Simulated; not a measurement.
**Nudged elastic band run: Ti4H2CS8**

The input (input.yaml):

```yaml
crystal:
  lattice:
    - [6.82, 0.0, 0.0]
    - [-3.41, 5.906293, 0.0]
    - [0.0, 0.0, 13.9]
  atoms:
    - { symbol: Ti, position: [0.02658605, 0.00999252, 0.17202538] }
    - { symbol: S, position: [0.33179475, 0.16266717, 0.27900635] }
    - { symbol: S, position: [0.16888674, 0.32897942, 0.06833248] }
    - { symbol: Ti, position: [0.011157, 0.50237426, 0.1689727] }
    - { symbol: S, position: [0.33490014, 0.66422428, 0.27586627] }
    - { symbol: S, position: [0.16896881, 0.83350779, 0.06833125] }
    - { symbol: Ti, position: [0.4972312, -0.00252576, 0.17304994] }
    - { symbol: S, position: [0.82480288, 0.17344309, 0.28597271] }
    - { symbol: S, position: [0.67047072, 0.33201258, 0.07110293] }
    - { symbol: Ti, position: [0.49713091, 0.49321835, 0.17298584] }
    - { symbol: S, position: [0.82473534, 0.64515053, 0.28590133] }
    - { symbol: S, position: [0.67722809, 0.83543337, 0.07783766] }
    - { symbol: C, position: [0.83934266, 0.41661854, 0.35416877] }
    - { symbol: H, position: [0.99224078, 0.49314742, 0.39849203] }
    - { symbol: H, position: [0.68217254, 0.33805096, 0.39615547] }
basis:
  ecutwfc: 420.0
kpoints:
  mp_grid: { grid: [3, 3, 1] }
hamiltonian:
  xc: pbe
scf:
  occupations: { method: gaussian, width: 0.1 }
  lower_state_search: "off"
neb:
  images: 5
  f_tol: 0.05
  initial_path: idpp
  max_iterations: 37
  optimiser: lbfgs
  spring: { min: 2.0, max: 10.0 }
  final_atoms:
    - { symbol: Ti, position: [-0.01351045, -0.01828691, 0.17580348] }
    - { symbol: S, position: [0.28426133, 0.15922456, 0.29466826] }
    - { symbol: S, position: [0.14694296, 0.30505938, 0.07308964] }
    - { symbol: Ti, position: [0.00382734, 0.48915832, 0.17867416] }
    - { symbol: S, position: [0.34886413, 0.66671551, 0.27697027] }
    - { symbol: S, position: [0.14601712, 0.81681797, 0.07208468] }
    - { symbol: Ti, position: [0.48272989, -0.03020866, 0.16460741] }
    - { symbol: S, position: [0.78169503, 0.14332497, 0.29052484] }
    - { symbol: S, position: [0.65913461, 0.31912724, 0.07542158] }
    - { symbol: Ti, position: [0.48009796, 0.47844692, 0.17063629] }
    - { symbol: S, position: [0.78642668, 0.6178628, 0.29257067] }
    - { symbol: S, position: [0.65583545, 0.81318042, 0.07072787] }
    - { symbol: C, position: [0.89764994, 0.43637086, 0.32088368] }
    - { symbol: H, position: [0.38768433, 0.0335882, 0.31414504] }
    - { symbol: H, position: [0.98257875, 0.47596114, 0.39034322] }
  order_check: true
```

Run as:

```bash
$ dft run input.yaml --threads 2 --pin off --max-ram 5120MiB --backend cpu --events-out ev --progress --plain --runs-dir out
```

Output, in part (warnings, iteration lines):

```
NEB end point (image 0): max|allowed force component| = 1.181e-2 eV/Å (the criterion of neb.relax_end_points is 1.000e-2)
NEB end point (image 6): max|allowed force component| = 1.914e-2 eV/Å (the criterion of neb.relax_end_points is 1.000e-2)
NEB iter   1: max|band force component| = 4.738e0 eV/Å  barrier→ = 5.5412 eV  barrier← = 4.0359 eV  Δτ_max = 0.0911 Å  (70 SCF iters)
NEB iter   2: max|band force component| = 3.961e0 eV/Å  barrier→ = 5.3162 eV  barrier← = 3.8109 eV  Δτ_max = 0.2000 Å  (43 SCF iters)
NEB iter   3: max|band force component| = 2.409e0 eV/Å  barrier→ = 4.8178 eV  barrier← = 3.3125 eV  Δτ_max = 0.2000 Å  (49 SCF iters)
NEB iter   4: max|band force component| = 1.616e0 eV/Å  barrier→ = 4.2157 eV  barrier← = 2.7104 eV  Δτ_max = 0.2000 Å  (50 SCF iters)
NEB iter   5: max|band force component| = 3.148e0 eV/Å  barrier→ = 4.0804 eV  barrier← = 2.5751 eV  Δτ_max = 0.0560 Å  (53 SCF iters)
NEB iter   6: max|band force component| = 2.122e0 eV/Å  barrier→ = 4.0541 eV  barrier← = 2.5488 eV  Δτ_max = 0.0651 Å  (46 SCF iters)
NEB iter   7: max|band force component| = 2.854e0 eV/Å  barrier→ = 4.1038 eV  barrier← = 2.5985 eV  Δτ_max = 0.0517 Å  (46 SCF iters)
NEB iter   8: max|band force component| = 2.037e0 eV/Å  barrier→ = 3.9622 eV  barrier← = 2.4569 eV  Δτ_max = 0.0700 Å  (43 SCF iters)
[... lines left out ...]
NEB iter  34: max|band force component| = 1.190e0 eV/Å  barrier→ = 2.5937 eV  barrier← = 1.0884 eV  Δτ_max = 0.0920 Å  (36 SCF iters)
NEB iter  35: max|band force component| = 1.861e0 eV/Å  barrier→ = 2.6641 eV  barrier← = 1.1587 eV  Δτ_max = 0.0287 Å  (38 SCF iters)
NEB iter  37: max|band force component| = 1.832e0 eV/Å  barrier→ = 2.6201 eV  barrier← = 1.1148 eV  Δτ_max = 0.0273 Å  (32 SCF iters)
Error: NEB band did not converge after 37 iterations: max|band force component| = 1.83e0 eV/Å (threshold 5.0e-2); raise `neb.max_iterations` in a new run, which can start from the last band evaluated (`neb.initial_path`, with `crystal.atoms` and `neb.final_atoms` set to its first and last images), …
```

It did not converge within its limit. The band didn't meet its force threshold, so its energies are provisional: the largest band force was still 1.83 eV/Å, and over the last iterations the top moved between 2.62 and 2.66 eV. Neighbouring images lie up to 2.5 Å apart, so the band is torn or far too coarse. Limits of this set-up: coarse k mesh, slab without dipole correction.

Final band (atoms are numbered from 1 in the order of the input):

```json
{"image": "0", "path coordinate (Å)": "0.00", "energy (eV)": "0.00", "C13–H14 (Å)": "1.09", "S2–H14 (Å)": "4.24"}
{"image": "1", "path coordinate (Å)": "2.52", "energy (eV)": "1.08", "C13–H14 (Å)": "1.14", "S2–H14 (Å)": "2.92"}
{"image": "2", "path coordinate (Å)": "3.15", "energy (eV)": "2.62", "C13–H14 (Å)": "1.58", "S2–H14 (Å)": "3.04"}
{"image": "3", "path coordinate (Å)": "3.83", "energy (eV)": "2.17", "C13–H14 (Å)": "2.19", "S2–H14 (Å)": "3.35"}
{"image": "4", "path coordinate (Å)": "4.81", "energy (eV)": "1.65", "C13–H14 (Å)": "2.54", "S2–H14 (Å)": "2.68"}
{"image": "5", "path coordinate (Å)": "5.92", "energy (eV)": "2.11", "C13–H14 (Å)": "2.40", "S2–H14 (Å)": "1.49"}
{"image": "6", "path coordinate (Å)": "7.07", "energy (eV)": "1.51", "C13–H14 (Å)": "3.18", "S2–H14 (Å)": "1.38"}
```

Run time: 32 min on 2 threads of Arm Neoverse V1, with other jobs on the host, peak memory 1.7 GiB.
